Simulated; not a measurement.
## Could AlGaAsN exist in this structure?

Plane-wave DFT with scalar-relativistic PAW potentials. The crystal relaxes under PBE to Pmm2 with a = 3.538 Å, b = 3.669 Å, c = 5.099 Å, 16.55 Å³/atom. No spin polarisation. The structure is a made-up candidate, not known to be the stable one.

```
CELL_PARAMETERS angstrom
3.66927 0.00000 0.00000
0.00000 3.53777 0.00000
0.00000 0.00000 5.09932
ATOMIC_POSITIONS crystal
Al 0.50000 0.50000 0.56259
Ga 0.00000 0.00000 0.94301
As 0.00000 0.50000 0.25755
N 0.50000 0.00000 0.73684
```

Question: Test it against the elements, against displacements at the zone centre and against strain.

Answer:
- Energy over the elements: -0.318 eV/atom (PBE, standard states in the same functional, gases uncorrected)
- Optical modes at Γ: all 9 real, 114 to 547 cm⁻¹ (PBE, no gap at this level, so no LO-TO term)
- Least eigenvalue of the elastic tensor: 44 GPa (PBE, smearing 0.15 eV on a cell relaxed with it; where the run has no gap this value hangs on mesh and smearing)

It passes all three tests. So it is a local minimum against everything tried and bound against the elements. Modes at other wave vectors, other structures and decomposition into other compounds weren't tested here.

Cost: 3 runs of about 71 core-minutes in all, on Intel Xeon Platinum 8375C (Ice Lake) (shared hosts).